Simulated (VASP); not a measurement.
# Si (Fd-3m) in VASP: further runs, part 2 of 2

VASP 6.6.1. The steps go on from the part before.

## (3) Single point, r2SCAN

Contents of INCAR:

```
SYSTEM = Si
ALGO = Normal
EDIFF = 1E-6
ENCUT = 520
ISIF = 2
ISMEAR = -1
LASPH = .True.
LCHARG = .False.
LMIXTAU = .True.
LREAL = .False.
LWAVE = .False.
METAGGA = R2SCAN
NBANDS = 11
NELM = 80
PREC = Accurate
SIGMA = 0.02
```

Contents of KPOINTS:

```
k-points
0
Gamma
  20 20 20
  0 0 0
```

Contents of POSCAR:

```
Si
1.0
    0.0000000000      2.7155000000      2.7155000000
    2.7155000000      0.0000000000      2.7155000000
    2.7155000000      2.7155000000      0.0000000000
Si
2
Direct
    0.0000000000      0.0000000000      0.0000000000
    0.2500000000      0.2500000000      0.2500000000
```

Potentials or basis: VASP PAW PBE potentials, release 64 (Si).

The run is started by

```sh
cat potpaw_PBE.64/Si/POTCAR > POTCAR
mpirun -np 1 vasp_std > vasp.out
```

OUTCAR:

```text
SYSTEM = Si
   EDIFF = 1E-6
   ENCUT = 520
   ISIF = 2
   ISMEAR = -1
   LASPH = .True.
   LREAL = .False.
   METAGGA = R2SCAN
   NELM = 80
   PREC = Accurate

 ion  position               nearest neighbor table
   1  0.000  0.000  0.000-   2 2.35   2 2.35   2 2.35   2 2.35
   2  0.250  0.250  0.250-   1 2.35   1 2.35   1 2.35   1 2.35

  LATTYP: Found a face centered cubic cell.
 ALAT       =     5.4310000000

  Lattice vectors:

 A1 = (   0.0000000000,   2.7155000000,   2.7155000000)
 A2 = (   2.7155000000,   0.0000000000,   2.7155000000)
 A3 = (   2.7155000000,   2.7155000000,   0.0000000000)

Analysis of symmetry for initial positions (statically):
=====================================================================
 Subroutine PRICEL returns:
 Original cell was already a primitive cell.

 Routine SETGRP: Setting up the symmetry group for a
 face centered cubic supercell.

 Subroutine GETGRP returns: Found 48 space group operations
 (whereof 24 operations were pure point group operations)
 out of a pool of 48 trial point group operations.

[... 174 lines left out ...]
      1      -6.7893      2.00000
      2       5.7358      2.00000
      3       5.7358      2.00000
      4       5.7358      2.00000
      5       8.4943      0.00000
      6       8.4943      0.00000
      7       8.4943      0.00000
      8       9.7229      0.00000
      9      13.8625      0.00000
     10      13.8625      0.00000
     11      14.4397      0.00000
[... 309 lines left out ...]
 k-point    24 :      -0.3500    0.0500    0.0000
  band No.  band energies     occupation
      1      -5.0443      2.00000
      2      -0.3204      2.00000
      3       4.2290      2.00000
      4       4.6743      2.00000
      5       7.9876      0.00000
      6       9.4326      0.00000
      7       9.5442      0.00000
      8      14.0576      0.00000
      9      14.1863      0.00000
     10      15.2370      0.00000
     11      16.4826      0.00000

 [... further k-points ...]

------------------------ aborting loop because EDIFF is reached ----------------------------------------

  FORCE on cell =-STRESS in cart. coord.  units (eV):
  Direction    XX          YY          ZZ          XY          YZ          ZX
  --------------------------------------------------------------------------------------
  -------------------------------------------------------------------------------------
  Total        0.1208575      0.1208575      0.1208575      0.0000000      0.0000000      0.0000000
  in kB        4.8350904      4.8350904      4.8350904      0.0000000      0.0000000      0.0000000
  external PRESSURE =       4.8350904 kB  Pullay stress =       0.0000000 kB

 VOLUME and BASIS-vectors are now :
 -----------------------------------------------------------------------------
  energy-cutoff  :      520.00
  volume of cell :       40.05
      direct lattice vectors                 reciprocal lattice vectors
     0.000000000  2.715500000  2.715500000    -0.184128153  0.184128153  0.184128153
     2.715500000  0.000000000  2.715500000     0.184128153 -0.184128153  0.184128153
     2.715500000  2.715500000  0.000000000     0.184128153  0.184128153 -0.184128153

 POSITION                                       TOTAL-FORCE (eV/Angst)
 -----------------------------------------------------------------------------------
      0.00000      0.00000      0.00000        -0.000000     -0.000000     -0.000000
      1.35775      1.35775      1.35775         0.000000      0.000000      0.000000
 -----------------------------------------------------------------------------------
    total drift:                               -0.000000     -0.000000     -0.000000

  FREE ENERGIE OF THE ION-ELECTRON SYSTEM (eV)
  ---------------------------------------------------
  free  energy   TOTEN  =       -17.5501969207 eV

  energy  without entropy=      -17.5501969207  energy(sigma->0) =      -17.55019692
```

Wall time 5.3 min (1 thread of Intel Xeon Platinum 8488C (Sapphire Rapids), shared host); peak memory 0.22 GiB.

Results:

| Quantity | Value |
| --- | --- |
| Free energy | -17.5502 eV |
| Pressure | 0.5 GPa |
| Band gap on the k mesh | 0.78 eV, indirect (least direct gap 2.76 eV) |

Caveat: the PAW data sets were made with another functional, which shifts forces and pressure a little.

## (4) Single point, PBE

Contents of INCAR:

```
SYSTEM = Si
ALGO = Normal
EDIFF = 1E-6
ENCUT = 520
GGA = PE
ISIF = 2
ISMEAR = -1
LASPH = .True.
LCHARG = .False.
LREAL = .False.
LWAVE = .False.
NBANDS = 11
NELM = 80
PREC = Accurate
SIGMA = 0.02
```

Contents of KPOINTS:

```
k-points
0
Gamma
  14 14 14
  0 0 0
```

POSCAR is that of step 3.

The run is started by

```sh
cat potpaw_PBE.64/Si/POTCAR > POTCAR
mpirun -np 1 vasp_std > vasp.out
```

Run time: 23 s. Hardware: 1 thread of Intel Xeon Platinum 8488C (Sapphire Rapids), shared host; peak memory 0.17 GiB.

Results (log left out):

```yaml
Free_energy: -10.8449 eV
Pressure: 1.9 GPa
Band_gap_on_the_k_mesh: 0.57 eV, indirect (least direct gap 2.57 eV)
```

Levels at points of the mesh, in eV from the valence-band top:
```tsv
k point	band 2	band 3	band 4	band 5	band 6	band 7
(0.00, 0.00, 0.00)	0.00	0.00	0.00	2.57	2.57	2.57
(0.50, 0.00, 0.00)	-6.96	-1.20	-1.20	1.54	3.34	3.34
(0.50, 0.50, 0.00)	-7.81	-2.85	-2.85	0.71	0.71	10.11
```

A k mesh can miss the band edges.

## (5) Overview

```tsv
level	k mesh	gap on the mesh (eV)	pressure (GPa)
PBEsol	20 × 20 × 20	0.47	0.2
r2SCAN	20 × 20 × 20	0.78	0.5
PBE	14 × 14 × 14	0.57	1.9
```

Alike in all rows: task single point; potentials or basis VASP PAW PBE potentials, release 64 (Si); no spin polarisation; cell as given; cutoff (eV) 520; smearing fermi-dirac 0.02 eV.

On the cell as given the gap runs from 0.47 eV (PBEsol) to 0.78 eV (r2SCAN); the meshes differ, which moves gaps too. The pressure there spans 0.2 GPa (PBEsol) to 1.9 GPa (PBE); a positive pressure means that this level wants a larger cell, a negative one a smaller.

Caveats: the PAW data sets were made with another functional, which shifts forces and pressure a little (some runs).

Total energies depend on the potentials used, so only differences within one code and one set of settings carry meaning.
